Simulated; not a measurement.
Method: DFT PBE, scalar-relativistic, plane waves, PAW. Settings: cutoff 420 eV, Γ-centred meshes spaced at most about 0.3 Å⁻¹, and about 0.25 Å⁻¹ or finer for metals (2π included), Gaussian smearing. No spin polarisation.

All energies are static (0 K, no zero-point motion).

Two forms of ZnCd2Te3 were relaxed alike.

A.

```
Zn Cd Te
1.0
     4.23935    0.00000    0.00000
    -2.11968    3.67139    0.00000
     0.00000    0.00000   10.45113
Zn Cd Te
1 2 3
Direct
  0.00000 0.00000 0.00000
  0.33333 0.66667 0.67243
  0.66667 0.33333 0.32757
  0.00000 0.00000 0.50000
  0.33333 0.66667 0.15245
  0.66667 0.33333 0.84755
```

B.

```
Zn Cd Te
1.0
     4.57135    0.00000    0.00000
    -2.28567    3.95890    0.00000
     0.00000    0.00000   11.25749
Zn Cd Te
1 2 3
Direct
  0.33333 0.66667 0.66751
  0.00000 0.00000 0.99211
  0.66667 0.33333 0.33790
  0.66667 0.33333 0.08462
  0.33333 0.66667 0.42969
  0.00000 0.00000 0.73818
```

Problem. Which form is favoured at zero pressure, and by what margin per atom?

Solution. B is lower, by 211 meV/atom. A has Zn and Cd ordered on rock salt sites, space group P-3m1 (No. 164), 27.1 Å³/atom and no gap on its mesh; B has Zn and Cd ordered on zinc blende sites, space group P3m1 (No. 156), 34.0 Å³/atom and a gap of 0.58 eV. Counting Te atoms around Cd and Zn (those within 1.25 times the shortest such distance or 1.15 times the sum of covalent radii), A has Zn 6, Cd 6 and B has Zn 4, Cd 4. The lower one is the more open, so pressure narrows the difference. Both come from invented guesses.

Spin–orbit coupling, which can matter for Te, is left out. Kohn–Sham gaps at this level usually fall short of measured ones. The missing spin–orbit coupling can work the other way here. Cells relaxed within their symmetry can be saddle points.
